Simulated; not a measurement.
Input

```yaml
crystal:
  lattice:
    - [0.0, 3.5131037022, 3.5131037022]
    - [3.5131037022, 0.0, 3.5131037022]
    - [3.5131037022, 3.5131037022, 0.0]
  atoms:
    - { symbol: Tl, position: [0.125, 0.125, 0.125] }
    - { symbol: Tl, position: [0.875, 0.875, 0.875] }
hamiltonian:
  xc: rpbe
  pseudopotentials:
    kind: paw
    paw:
      Tl: "pseudopotentials/Tl.paw"
basis:
  ecutwfc: 420
  fft_grid_basis: typed
kpoints:
  mp_grid: { grid: [9, 9, 9], shift: [0, 0, 0] }
magnetization:
  spin_polarized: false
scf:
  occupations: { method: fermi_dirac, width: 0.1 }
  lower_state_search: "off"
output:
  stress: true
```

Terminal output

```
Engine: dft, aarch64-unknown-linux-gnu
Pseudopotentials: kind: paw
Pseudopotential: Tl, paw, valence charge 13, recommended cutoff 420 eV (normal) 
Functional definition: RPBE
  parameter kappa = 0.804
  parameter beta = 0.06672455060314922
  exchange = rpbe_x(kappa = kappa, mu = beta*pi^2/3)
  correlation = pbe_c(beta = beta)
Crystal: 2 atoms, lattice volume = 86.717 Å³
Basis set: ecut = 420 eV, 1687 PW (Γ)
Bands: 17, of which v1, the nominal top of the filled ones, is band 13 counted from 1 (12 counted from 0)
Symmetry: 48 space group operations
Space group: Fd-3m (ITA 227), of the structure as read, at distance tolerance 4.4e-5 Å
k-points: 35 of 729
Non-local potential: Tl, projectors of the file, l = 0: 2, l = 1: 2, l = 2: 2, l = 3: 1
PAW form: soft (Blöchl's): semilocal exchange-correlation on the pseudo side does not see the compensation charge
PAW frozen core: Tl, regenerated for the run's functional, and the local potential with it (the file was generated under x = pbe(κ = 0.804, μ = 0.2195149727645171), c = pbe(β = 0.06672455060314922))
PAW one-centre angular grid: Tl, 590 points (default); XC on 64 Gauss nodes
Initial density: superposition of atomic densities (neutral atoms: chi_scale 0, normalization atom), corrected by the library's trained network
Initial wavefunctions: pseudopotential atomic-orbital guess
Functional: x = rpbe, c = pbe(β = 0.06672455060314922)
SCF iter   1: F=—  HF=-22917.550205 eV  |F-HF|=—  |Δ(HF+E_count)|=         —  Δρ=1.32e-3  dr2=1.46e-3  ethr=1.77e-3  ⟨swp⟩=5.7  Hψ=3001  notcnv=0
SCF iter   2: F=—  HF=-22917.550397 eV  |F-HF|=—  |Δ(HF+E_count)|=   1.92e-4  Δρ=1.03e-3  dr2=9.56e-4  ethr=5.61e-6  ⟨swp⟩=2.0  Hψ=1436  notcnv=0
SCF iter   3: F=—  HF=-22917.550195 eV  |F-HF|=—  |Δ(HF+E_count)|=   2.02e-4  Δρ=2.14e-4  dr2=6.57e-5  ethr=3.68e-6  ⟨swp⟩=2.0  Hψ=1047  notcnv=0
SCF iter   4: F=—  HF=-22917.550343 eV  |F-HF|=—  |Δ(HF+E_count)|=   1.48e-4  Δρ=6.89e-5  dr2=1.04e-5  ethr=2.53e-7  ⟨swp⟩=3.0  Hψ=1087  notcnv=0
SCF iter   5: F=—  HF=-22917.550351 eV  |F-HF|=—  |Δ(HF+E_count)|=   8.18e-6  Δρ=1.40e-5  dr2=1.65e-7  ethr=3.98e-8  ⟨swp⟩=3.0  Hψ=1064  notcnv=0
SCF iter   6: F=-22917.550352 eV  HF=-22917.550352 eV  |F-HF|=3.87e-8  |Δ(HF+E_count)|=   1.29e-6  Δρ=2.75e-6  dr2=6.78e-9  ethr=3.85e-10  ⟨swp⟩=4.6  Hψ=2001  notcnv=0
SCF 1 converged in 6 iterations: F = -22917.550352 eV  dr2 = 6.78e-9
SCF converged after 6 iterations
Free energy (F): -22917.550352 eV
Harris-Foulkes:  -22917.550352 eV  (|F-HF|=3.87e-8)
Internal energy: -22917.489400 eV  (E = F + TS)
E sigma→0 (E₀):  -22917.519876 eV
Entropy (-TS):   -0.060952 eV (-30.476 meV/atom)
Fermi energy:    5.661753 eV
--- Per-component energies (eV) ---
  E_band       = -109.388552
  E_kinetic    = 667.024618
  E_local      = -2484.083682  (includes V_loc(G=0)·N_el)
  E_nonlocal   = 633.364612
  E_hartree    = 951.018937
  E_xc         = -461.255567
  E_vxc        = -282.182014  (∫ρ·V_xc dr)
  E_paw        = -20358.028837  (= ΣΔE_a)
  E_vpaw       = -545.552789  (= ΣTr[D̂ρ^β])
  E_aug_tail   = 0.000068  (compensation charges beyond the density's cutoff)
  E_ewald      = -1865.727585
  E_core_change = 0.198036  (= ΣΔE_core)
  E_smearing   = -0.060952  (= −TS)
  E_closure    = -0.000000  (closes the sum)
  Σ components = -22917.550352   (vs F -22917.550352, Δ=0.00e0)
--- Stress (GPa, compression-positive) ---
        1.851334      -0.000000      -0.000000
       -0.000000       1.851334      -0.000000
        0.000000       0.000000       1.851334
  P = ⅓ Tr σ = 1.8513 GPa (18.513 kbar)
```

Timing: the RPBE equation of state behind this (2 atoms in its input) took 1.3 s (wall time) on 2 threads (processor not recorded). The program was a development build.
